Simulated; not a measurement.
Level of theory: DFT PBE, scalar-relativistic, plane waves, PAW. Settings: cutoff 420 eV, Γ-centred meshes spaced at most about 0.3 Å⁻¹, and about 0.25 Å⁻¹ or finer for metals (2π included), Gaussian smearing. No spin polarisation in the final relaxations.

These are static total energies at zero pressure.

Two relaxed structures of Be3OsC2:

1.

```cif
data_structure
_symmetry_space_group_name_H-M 'Cmmm'
_symmetry_Int_Tables_number 65
_cell_length_a 4.0039
_cell_length_b 8.1308
_cell_length_c 3.0228
_cell_angle_alpha 90.000
_cell_angle_beta 90.000
_cell_angle_gamma 90.000
_cell_volume 98.41
loop_
_atom_site_label
_atom_site_type_symbol
_atom_site_symmetry_multiplicity
_atom_site_Wyckoff_symbol
_atom_site_fract_x
_atom_site_fract_y
_atom_site_fract_z
_atom_site_occupancy
Be1 Be 4 i 0.50000 0.29977 0.00000 1
Be2 Be 2 d 0.00000 0.00000 0.50000 1
Os1 Os 2 b 0.50000 0.00000 0.00000 1
C1 C 4 f 0.25000 0.25000 0.50000 1
```

2.

```cif
data_structure
_symmetry_space_group_name_H-M 'P6/mmm'
_symmetry_Int_Tables_number 191
_cell_length_a 4.5924
_cell_length_b 4.5924
_cell_length_c 5.1649
_cell_angle_alpha 90.000
_cell_angle_beta 90.000
_cell_angle_gamma 120.000
_cell_volume 94.34
loop_
_atom_site_label
_atom_site_type_symbol
_atom_site_symmetry_multiplicity
_atom_site_Wyckoff_symbol
_atom_site_fract_x
_atom_site_fract_y
_atom_site_fract_z
_atom_site_occupancy
Be1 Be 3 g 0.50000 0.00000 0.50000 1
Os1 Os 1 b 0.00000 0.00000 0.50000 1
C1 C 2 e 0.00000 0.00000 0.12641 1
```

Question: Which form is favoured at zero pressure, and by what margin per atom?

Answer: Cell 2 is lower, by 0.32 eV/atom. Cell 1 has space group Cmmm (No. 65), 8.2 Å³/atom and no gap on its mesh; cell 2 has space group P6/mmm (No. 191), 15.7 Å³/atom and no gap. Counting C atoms around Be and Os (those within 1.25 times the shortest such distance or 1.15 times the sum of covalent radii; the shortest distance is added where it is long for a bond; a slash parts the counts of unlike sites), cell 1 has Be 4/4 from 2.3 Å, Os 8 from 2.7 Å and cell 2 has Be 4 from 3.0 Å, Os 2. Cell 2 holds C–C pairs (shortest 1.31 Å); in cell 1 the shortest C–C distance is 2.00 Å. The lower one is the more open, so pressure narrows the difference. Even the lower one lies +0.69 eV/atom against the reference forms of the elements (uncorrected), so neither is stable at this level. Both come from invented guesses. A third cell relaxed alike, in P6/mmm, lies 185 meV/atom below the lower of the two.

These runs have no spin–orbit coupling, which can matter for Os. Cells relaxed within their symmetry can be saddle points.

Timing: 3 of the runs behind this (PBE cell relaxation; inputs of 6 atoms) took 54 s to 5.4 min of wall time each, on one thread of Arm Neoverse N1. Launch command: `dft run input.yaml --threads 1 --pin off --max-ram 2560MiB --backend cpu --events-out ev --progress --plain --runs-dir out`. The hosts were shared, so the times are rough. The program was a development build.
